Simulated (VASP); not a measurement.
Runs of VASP 6.6.1 on CrTe2. The structure is trigonal, space group P-3m1 (No. 164). The conventional cell has a = 3.878 Å, b = 3.878 Å, c = 6.255 Å, α = 90.00°, β = 90.00°, γ = 120.00°. Cr (site symmetry -3m) has 6 Te at 2.74 Å as nearest neighbours. Around Te (site symmetry 3m) lie 3 Cr at 2.74 Å. The cell was built by a generator and isn't the measured one.

```tsv
spin	U	fixed moment (μB)	further INCAR settings	gap on the mesh (eV)	pressure (GPa)	moment (μB)	largest force (eV/Å)
collinear, ferromagnetic start	Cr d U = 8 eV	-	ALGO = Normal; EDIFF = 1e-06	none	0.0	3.05	0.21
collinear, ferromagnetic start	Cr d U = 4 eV	-	ALGO = Normal; EDIFF = 1e-07	none	-3.3	2.94	0.24
collinear, random start	Cr d U = 4 eV	-	ALGO = Fast; EDIFF = 1e-07; NBANDS = 23	none	-3.3	2.94	0.24
collinear, ferromagnetic start	Cr d U = 4 eV	3	ALGO = Fast; EDIFF = 1e-06; NBANDS = 23	-	-3.3	3.00	(a)
collinear, ferromagnetic start	Cr d U = 8 eV	3	ALGO = Fast; EDIFF = 1e-06; NBANDS = 23	-	-0.1	3.00	0.21
collinear, random start	Cr d U = 8 eV	-	ALGO = Fast; EDIFF = 1e-06	none	0.0	3.05	0.21
```

Alike in all rows: task single point; level LDA+U; potentials or basis VASP PAW LDA potentials, release 64 (Cr_pv, Te); cell as given; k mesh 6 × 6 × 3; cutoff (eV) 520; smearing gaussian 0.05 eV.

**Question.** Fill in the values left out.

**Answer.** (a) 0.26.

Caveats: a cell with one magnetic atom can't hold antiferromagnetic order, which such compounds often take; the U is typed as a test and isn't derived for this compound; the total moment is fixed, so each spin has its own Fermi level (some runs).

A k mesh can miss the band edges, and the runs leave out spin-orbit coupling on Te.

A gap of «none» marks a metal or a gap under the smearing width.

Cost: 6 timed runs behind this (LDA+U single point; inputs of 3 atoms) needed 52 to 78 s of wall time each (median 57 s), on one MPI rank of Intel Xeon Platinum 8488C (Sapphire Rapids). Launch command: `mpirun -np 1 vasp_std > vasp.out`. The hosts were shared with other jobs.
